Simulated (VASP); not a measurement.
Runs of VASP 6.6.1 on InH. It takes space group Pm-3m (No. 221, cubic). The conventional cell has a = 3.032 Å, b = 3.032 Å, c = 3.032 Å, α = 90.00°, β = 90.00°, γ = 90.00°. Around In (site symmetry m-3m) lie 8 H at 2.63 Å. H (site symmetry m-3m) has 8 In at 2.63 Å as nearest neighbours. The cell comes from a database or a generator and needn't be the stable form of this composition.

| task | cell | k mesh | smearing | mesh quality | gap on the mesh (eV) | pressure (GPa) |
| --- | --- | --- | --- | --- | --- | --- |
| single point | Pm-3m, 13.94 Å³/atom | 14 × 14 × 14 | fermi-dirac 0.15 eV | not flagged | none | 1.2 |
| single point | Pm-3m, 8.86 Å³/atom | 6 × 6 × 6 | gaussian 0.05 eV | coarse | none | 78.8 |
| single point | Pm-3m, 13.84 Å³/atom | 6 × 6 × 6 | gaussian 0.05 eV | not flagged | none | (a) |
| single point | Pm-3m, 14.48 Å³/atom | 14 × 14 × 14 | fermi-dirac 0.15 eV | not flagged | none | -0.8 |
| single point | Pm-3m, 14.25 Å³/atom | 6 × 6 × 6 | gaussian 0.05 eV | not flagged | none | -0.2 |

Alike in all rows: level LDA; potentials or basis VASP PAW LDA potentials, release 64 (In_d, H); no spin polarisation; cutoff (eV) 520.

Question: Fill in the values left out.

Answer: (a) 1.8.

Caveats: some runs use coarse meshes; the pressure on the cell as given is tens of GPa (some runs).

A k mesh can miss the band edges, and the runs leave out spin-orbit coupling on In.

A gap of «none» marks a metal or a gap under the smearing width.

Timing: 5 timed runs behind this (LDA single point; inputs of 2 atoms) took 4.3 to 24 s of wall time each (median 6.4 s), on one MPI rank of AMD EPYC 9R45 (Zen 5) or Intel Xeon Platinum 8259CL (Skylake/Cascade Lake). Launch command: `mpirun -np 1 vasp_std > vasp.out`. The hosts were shared, so the times are rough.
